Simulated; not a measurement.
Level of theory: DFT PBE, scalar-relativistic, plane waves, PAW. Settings: cutoff 420 eV, Γ-centred meshes spaced at most about 0.3 Å⁻¹, and about 0.25 Å⁻¹ or finer for metals (2π included), Gaussian smearing. No spin polarisation.

These are static total energies at zero pressure.

Two forms of BeOs3 were relaxed alike.

A.

```
CELL_PARAMETERS angstrom
3.76860 0.00000 0.00000
0.00000 3.76860 0.00000
0.00000 0.00000 3.76860
ATOMIC_POSITIONS crystal
Be 0.00000 0.00000 0.00000
Os 0.00000 0.50000 0.50000
Os 0.50000 0.00000 0.50000
Os 0.50000 0.50000 0.00000
```

B.

```
CELL_PARAMETERS angstrom
2.72298 0.00000 0.00000
-1.36149 2.35817 0.00000
0.00000 0.00000 8.19640
ATOMIC_POSITIONS crystal
Be 0.00000 0.00000 0.00000
Os 0.66667 0.33333 0.76558
Os 0.33333 0.66667 0.23442
Os 0.00000 0.00000 0.50000
```

Problem. Which is lower in energy, and by how much?

Solution. B is lower, by 0.31 eV/atom. A has the Cu3Au (L1_2) type, space group Pm-3m (No. 221), 13.4 Å³/atom and no gap on its mesh; B has Be and Os ordered on dhcp sites, space group P-3m1 (No. 164), 13.2 Å³/atom and no gap. Even the lower one lies +0.13 eV/atom against the reference forms of the elements (uncorrected), so neither is stable at this level. In A, Be has 12 Os at 2.66 Å; Os is surrounded by 4 Be at 2.66 Å and 8 Os at 2.66 Å. In B, Be is surrounded by 6 Os at 2.48 Å and 6 Be at 2.72 Å; around Os on a site of symmetry 3m lie 3 Be at 2.48 Å and 9 Os at 2.69–2.72 Å; Os on a site of symmetry -3m has 12 Os at 2.69–2.72 Å. Both come from invented guesses.

Spin–orbit coupling, which can matter for Os, is left out. Cells relaxed within their symmetry can be saddle points.
